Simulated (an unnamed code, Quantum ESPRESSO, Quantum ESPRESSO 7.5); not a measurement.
# Ballistic transmission: B chain with one bond drawn out by 1.0 Å

Aim: the zero-bias transmission with pwcond for this junction: B chain with one bond drawn out by 1.0 Å.

Main program and level: Quantum ESPRESSO 7.5; plane-wave DFT, PBE, GBRV ultrasoft pseudopotentials (cross-check by the unnamed code with PAW datasets).

## (1) The structure

The cell holds 12 atoms: 12 B. Its edges and angles: a = 7.500 Å, b = 7.500 Å, c = 19.600 Å, α = 90.0°, β = 90.0°, γ = 90.0°. Regions: left lead, 6 atoms (6 B); right lead, 6 atoms (6 B). Vacuum lies along a and b. The structure is stacked along c, and the current runs across the ab planes.

## (2) Ground state

One periodic cell holds a stretch of lead, the junction and more lead; the atoms stay as built.

File scf.in:

```
&control
  prefix = 'scf'
  outdir = './out'
  pseudo_dir = './pseudo'
  calculation = 'scf'
  tprnfor = .true.
/
&system
  ibrav = 0
  nat = 12
  ntyp = 1
  ecutwfc = 34
  ecutrho = 170
  occupations = 'smearing'
  smearing = 'mv'
  degauss = 0.01
/
&electrons
  conv_thr = 1e-07
  mixing_beta = 0.25
  electron_maxstep = 120
  mixing_mode = 'local-TF'
/
ATOMIC_SPECIES
  B   10.8100  b_pbe_v1.4.uspp.F.UPF
CELL_PARAMETERS angstrom
  7.50000000000000 0.00000000000000 0.00000000000000
  0.00000000000000 7.50000000000000 0.00000000000000
  0.00000000000000 0.00000000000000 19.60000000000000
ATOMIC_POSITIONS crystal
  B   0.500000000000 0.500000000000 0.000000000000
  B   0.500000000000 0.500000000000 0.079081632653
  B   0.500000000000 0.500000000000 0.158163265306
  B   0.500000000000 0.500000000000 0.237244897959
  B   0.500000000000 0.500000000000 0.316326530612
  B   0.500000000000 0.500000000000 0.395408163265
  B   0.500000000000 0.500000000000 0.525510204082
  B   0.500000000000 0.500000000000 0.604591836735
  B   0.500000000000 0.500000000000 0.683673469388
  B   0.500000000000 0.500000000000 0.762755102041
  B   0.500000000000 0.500000000000 0.841836734694
  B   0.500000000000 0.500000000000 0.920918367347
K_POINTS automatic
  1 1 3 0 0 0
```

On the command line:

```sh
$ OMP_NUM_THREADS=1 mpirun -n 2 pw.x -nk 1 -in scf.in > scf.out
```

The log of the run:

```text
Program PWSCF v.7.5 starts
[citation notice left out]

     Parallel version (MPI & OpenMP), running on       2 processor cores
     Number of MPI processes:                 2
     Threads/MPI process:                     1

     MPI processes distributed on     1 nodes
[...]
Current dimensions of program PWSCF are:
     Max number of different atomic species (ntypx) = 10
     Max number of k-points (npk) =  40000
     Max angular momentum in pseudopotentials (lmaxx) =  4
     Message from routine setup:
     using ibrav=0 with symmetry is DISCOURAGED, use correct ibrav instead

     R & G space division:  proc/nbgrp/npool/nimage =       2
     Subspace diagonalization in iterative solution of the eigenvalue problem:
     a serial algorithm will be used

     Parallelization info
     --------------------
     sticks:   dense  smooth     PW     G-vecs:    dense   smooth      PW
     Min        1354    1088    276               139276    99656   12812
     Max        1355    1089    277               139289    99665   12817
     Sum        2709    2177    553               278565   199321   25629

     Using Slab Decomposition

     bravais-lattice index     =            0
     lattice parameter (alat)  =      14.1729  a.u.
     unit-cell volume          =    7440.0388 (a.u.)^3
     number of atoms/cell      =           12
     number of atomic types    =            1
     number of electrons       =        36.00
     number of Kohn-Sham states=           22
     kinetic-energy cutoff     =      34.0000  Ry
     charge density cutoff     =     170.0000  Ry
     scf convergence threshold =      1.0E-07
     mixing beta               =       0.2500
     number of iterations used =            8  local-TF  mixing
     Exchange-correlation=  SLA  PW   PBX  PBC
                           (   1   4   3   4   0   0   0)

     celldm(1)=  14.172946  celldm(2)=   0.000000  celldm(3)=   0.000000
     celldm(4)=   0.000000  celldm(5)=   0.000000  celldm(6)=   0.000000

     crystal axes: (cart. coord. in units of alat)
               a(1) = (   1.000000   0.000000   0.000000 )
               a(2) = (   0.000000   1.000000   0.000000 )
               a(3) = (   0.000000   0.000000   2.613333 )

     reciprocal axes: (cart. coord. in units 2 pi/alat)
               b(1) = (  1.000000  0.000000  0.000000 )
               b(2) = (  0.000000  1.000000  0.000000 )
               b(3) = (  0.000000  0.000000  0.382653 )

     PseudoPot. # 1 for B  read from file:
     ./pseudo/b_pbe_v1.4.uspp.F.UPF
     Pseudo is Ultrasoft + core correction, Zval =  3.0
     Generated by new atomic code, or converted to UPF format
     Using radial grid of  781 points,  4 beta functions with:
                l(1) =   0
                l(2) =   0
                l(3) =   1
                l(4) =   1
     Q(r) pseudized with  8 coefficients,  rinner =    1.100   1.100   1.100

     atomic species   valence    mass     pseudopotential
     B                 3.00    10.81000     B ( 1.00)

      8 Sym. Ops. (no inversion) found

   Cartesian axes

     site n.     atom                  positions (alat units)
         1        B      tau(   1) = (   0.5000000   0.5000000   0.0000000  )
         2        B      tau(   2) = (   0.5000000   0.5000000   0.2066667  )
         3        B      tau(   3) = (   0.5000000   0.5000000   0.4133333  )
         4        B      tau(   4) = (   0.5000000   0.5000000   0.6200000  )
         5        B      tau(   5) = (   0.5000000   0.5000000   0.8266667  )
         6        B      tau(   6) = (   0.5000000   0.5000000   1.0333333  )
         7        B      tau(   7) = (   0.5000000   0.5000000   1.3733333  )
         8        B      tau(   8) = (   0.5000000   0.5000000   1.5800000  )
         9        B      tau(   9) = (   0.5000000   0.5000000   1.7866667  )
        10        B      tau(  10) = (   0.5000000   0.5000000   1.9933333  )
        11        B      tau(  11) = (   0.5000000   0.5000000   2.2000000  )
        12        B      tau(  12) = (   0.5000000   0.5000000   2.4066667  )

     number of k points=     2  Marzari-Vanderbilt smearing, width (Ry)=  0.0100
                       cart. coord. in units 2pi/alat
        k(    1) = (   0.0000000   0.0000000   0.0000000), wk =   0.6666667
        k(    2) = (   0.0000000   0.0000000   0.1275510), wk =   1.3333333

     Dense  grid:   278565 G-vectors     FFT dimensions: (  60,  60, 160)

     Smooth grid:   199321 G-vectors     FFT dimensions: (  54,  54, 144)

     Estimated max dynamical RAM per process >     273.20 MB

     Estimated total dynamical RAM >     546.40 MB

     Initial potential from superposition of free atoms

     starting charge      35.9966, renormalised to      36.0000

     negative rho (up, down):  4.461E-07 0.000E+00
     Starting wfcs are   48 randomized atomic wfcs

     total cpu time spent up to now is        1.4 secs

     per-process dynamical memory:   105.1 Mb

     Self-consistent Calculation

     iteration #  1     ecut=    34.00 Ry     beta= 0.25
     Davidson diagonalization with overlap
     ethr =  1.00E-02,  avg # of iterations =  2.0

     total cpu time spent up to now is        3.8 secs

     total energy              =     -75.40592855 Ry
     estimated scf accuracy    <       2.29716177 Ry

     iteration #  2     ecut=    34.00 Ry     beta= 0.25
[...]
Minimization algorithm failed to find Fermi energy: reverting to bisection
     Possible cause: smearing is larger than the electronic band-gap.

[...]
total energy              =     -74.77419071 Ry
     estimated scf accuracy    <       1.57385979 Ry

     iteration #  3     ecut=    34.00 Ry     beta= 0.25
[...]
Minimization algorithm failed to find Fermi energy: reverting to bisection
     Possible cause: smearing is larger than the electronic band-gap.

[...]
total energy              =     -75.01053627 Ry
     estimated scf accuracy    <       0.37869071 Ry

     iteration #  4     ecut=    34.00 Ry     beta= 0.25
[...]
total energy              =     -74.96425335 Ry
     estimated scf accuracy    <       0.22748563 Ry

     iteration #  5     ecut=    34.00 Ry     beta= 0.25
[...]
total energy              =     -74.94637569 Ry
     estimated scf accuracy    <       0.10516124 Ry

     iteration #  6     ecut=    34.00 Ry     beta= 0.25
[...]
iteration #  9     ecut=    34.00 Ry     beta= 0.25
[...]
Minimization algorithm failed to find Fermi energy: reverting to bisection
     Possible cause: smearing is larger than the electronic band-gap.

[...]
total energy              =     -74.95918027 Ry
     estimated scf accuracy    <       0.01050183 Ry

     iteration # 10     ecut=    34.00 Ry     beta= 0.25
[...]
Minimization algorithm failed to find Fermi energy: reverting to bisection
     Possible cause: smearing is larger than the electronic band-gap.

     negative rho (up, down):  2.578E-04 0.000E+00

[...]
total energy              =     -74.95924479 Ry
     estimated scf accuracy    <       0.00544805 Ry

     iteration # 11     ecut=    34.00 Ry     beta= 0.25
[...]
negative rho (up, down):  2.956E-05 0.000E+00

[...]
total energy              =     -74.96000097 Ry
     estimated scf accuracy    <       0.00623009 Ry

     iteration # 12     ecut=    34.00 Ry     beta= 0.25
[...]
negative rho (up, down):  4.117E-05 0.000E+00

[...]
total energy              =     -74.95973645 Ry
     estimated scf accuracy    <       0.00437381 Ry

     iteration # 13     ecut=    34.00 Ry     beta= 0.25
[...]
Minimization algorithm failed to find Fermi energy: reverting to bisection
     Possible cause: smearing is larger than the electronic band-gap.

     negative rho (up, down):  3.953E-07 0.000E+00

[...]
total energy              =     -74.95970122 Ry
     estimated scf accuracy    <       0.00098528 Ry

     iteration # 14     ecut=    34.00 Ry     beta= 0.25
[...]
Minimization algorithm failed to find Fermi energy: reverting to bisection
     Possible cause: smearing is larger than the electronic band-gap.

     negative rho (up, down):  3.790E-06 0.000E+00

[...]
total energy              =     -74.96001914 Ry
     estimated scf accuracy    <       0.00055105 Ry

[...]
iteration # 22     ecut=    34.00 Ry     beta= 0.25
[...]
Minimization algorithm failed to find Fermi energy: reverting to bisection
     Possible cause: smearing is larger than the electronic band-gap.

     negative rho (up, down):  3.855E-07 0.000E+00

[...]
total energy              =     -74.96005329 Ry
     estimated scf accuracy    <       0.00001635 Ry

     iteration # 23     ecut=    34.00 Ry     beta= 0.25
[...]
Minimization algorithm failed to find Fermi energy: reverting to bisection
     Possible cause: smearing is larger than the electronic band-gap.

[...]
total energy              =     -74.96005615 Ry
     estimated scf accuracy    <       0.00004292 Ry

     iteration # 24     ecut=    34.00 Ry     beta= 0.25
[...]
Minimization algorithm failed to find Fermi energy: reverting to bisection
     Possible cause: smearing is larger than the electronic band-gap.

     negative rho (up, down):  2.035E-05 0.000E+00

[...]
total energy              =     -74.96006351 Ry
     estimated scf accuracy    <       0.00000093 Ry

     iteration # 25     ecut=    34.00 Ry     beta= 0.25
[...]
Minimization algorithm failed to find Fermi energy: reverting to bisection
     Possible cause: smearing is larger than the electronic band-gap.

     negative rho (up, down):  5.944E-06 0.000E+00

[...]
total energy              =     -74.96006400 Ry
     estimated scf accuracy    <       0.00000319 Ry

     iteration # 26     ecut=    34.00 Ry     beta= 0.25
[...]
Minimization algorithm failed to find Fermi energy: reverting to bisection
     Possible cause: smearing is larger than the electronic band-gap.

     negative rho (up, down):  4.793E-06 0.000E+00

[...]
total energy              =     -74.96006332 Ry
     estimated scf accuracy    <       0.00000310 Ry

     iteration # 27     ecut=    34.00 Ry     beta= 0.25
[...]
Minimization algorithm failed to find Fermi energy: reverting to bisection
     Possible cause: smearing is larger than the electronic band-gap.

     negative rho (up, down):  2.490E-06 0.000E+00

[...]
total energy              =     -74.96006331 Ry
     estimated scf accuracy    <       0.00000030 Ry

     iteration # 28     ecut=    34.00 Ry     beta= 0.25
[...]
Minimization algorithm failed to find Fermi energy: reverting to bisection
     Possible cause: smearing is larger than the electronic band-gap.

     negative rho (up, down):  2.928E-06 0.000E+00

[...]
total energy              =     -74.96006326 Ry
     estimated scf accuracy    <       0.00000253 Ry

     iteration # 29     ecut=    34.00 Ry     beta= 0.25
[...]
Minimization algorithm failed to find Fermi energy: reverting to bisection
     Possible cause: smearing is larger than the electronic band-gap.

     negative rho (up, down):  1.281E-06 0.000E+00

[...]
End of self-consistent calculation

          k = 0.0000 0.0000 0.0000 ( 24917 PWs)   bands (ev):

   -12.6157 -12.4399 -12.2281 -11.8587 -11.4360 -10.6944 -10.0867  -9.1738
    -8.5382  -7.7521  -7.3543  -6.5672  -5.4075  -5.4075  -5.1203  -5.1203
    -4.8425  -4.8425  -4.1441  -4.1441  -3.6065  -3.6065

          k = 0.0000 0.0000 0.1276 ( 24913 PWs)   bands (ev):

   -12.6075 -12.4707 -12.1623 -11.9388 -11.3637 -10.7741  -9.9941  -9.2840
    -8.4047  -7.8803  -7.2888  -6.5761  -5.3915  -5.3915  -5.1854  -5.1854
    -4.7135  -4.7135  -4.3237  -4.3237  -3.4040  -3.4040

     the Fermi energy is    -4.5983 ev

!    total energy              =     -74.96006344 Ry
     estimated scf accuracy    <       0.00000006 Ry
     smearing contrib. (-TS)   =       0.00321505 Ry
     internal energy E=F+TS    =     -74.96327849 Ry

     The total energy is F=E-TS. E is the sum of the following terms:
     one-electron contribution =    -111.18582193 Ry
     hartree contribution      =      60.12926372 Ry
     xc contribution           =     -33.05560056 Ry
     ewald contribution        =       9.14888028 Ry

     convergence has been achieved in  29 iterations

     negative rho (up, down):  1.281E-06 0.000E+00

     Forces acting on atoms (cartesian axes, Ry/au):

     atom    1 type  1   force =     0.00000000    0.00000000   -0.00836936
     atom    2 type  1   force =     0.00000000    0.00000000   -0.01310292
     atom    3 type  1   force =     0.00000000    0.00000000    0.00948656
     atom    4 type  1   force =     0.00000000    0.00000000    0.03279188
     atom    5 type  1   force =     0.00000000    0.00000000   -0.02571370
     atom    6 type  1   force =     0.00000000    0.00000000    0.13240466
     atom    7 type  1   force =     0.00000000    0.00000000   -0.13250128
     atom    8 type  1   force =     0.00000000    0.00000000    0.02534326
     atom    9 type  1   force =     0.00000000    0.00000000   -0.03261757
     atom   10 type  1   force =     0.00000000    0.00000000   -0.00917568
     atom   11 type  1   force =     0.00000000    0.00000000    0.01283981
     atom   12 type  1   force =     0.00000000    0.00000000    0.00861436

     Total force =     0.197953     Total SCF correction =     0.000289

[...]
=------------------------------------------------------------------------------=
   JOB DONE.
=------------------------------------------------------------------------------=
```

Run time: 61 s. Hardware: 2 MPI ranks of Arm Neoverse V1, shared host; peak memory 0.55 GiB.

Read from the output:

| Quantity | Value |
| --- | --- |
| free energy | -1019.8836 eV |
| Fermi energy | -4.598 eV |

The program's own clock; routines nest. Time by routine:

```csv
routine,wall time (s),calls
PWSCF,59.99,1
electrons,58,1
c_bands,25.72,29
cegterg,25.01,58
h_psi,21.36,195
fftw,20.41,7390
vloc_psi,18.04,195
mix_rho,17.55,29
ffts,11.14,2861
sum_band,8.27,29
newd,3.3,30
v_of_rho,3.08,30
calbec,2.38,261
fft,1.82,399
```

The run needed 29 iterations to bring the estimated error under 1e-07 Ry; the largest force on any atom, held or free, is 3.41 eV/Å.

(Continued in part 2 of 5.)

[Logs are printed without paths, hosts, clocks, repeated set-up lines and the standing remarks that a program may print on its own settings, such as how far it seeks lower states.]

[Hosts, paths, dates, database ids (printed as entryN), source tags and the programs' standing remarks are cut or masked in the printed files.]

[Maps of the electrostatic potential energy from the unnamed code leave out the sawtooth potential of an applied field or a dipole correction, so their vacuum need not be flat; planar profiles and work functions include it.]
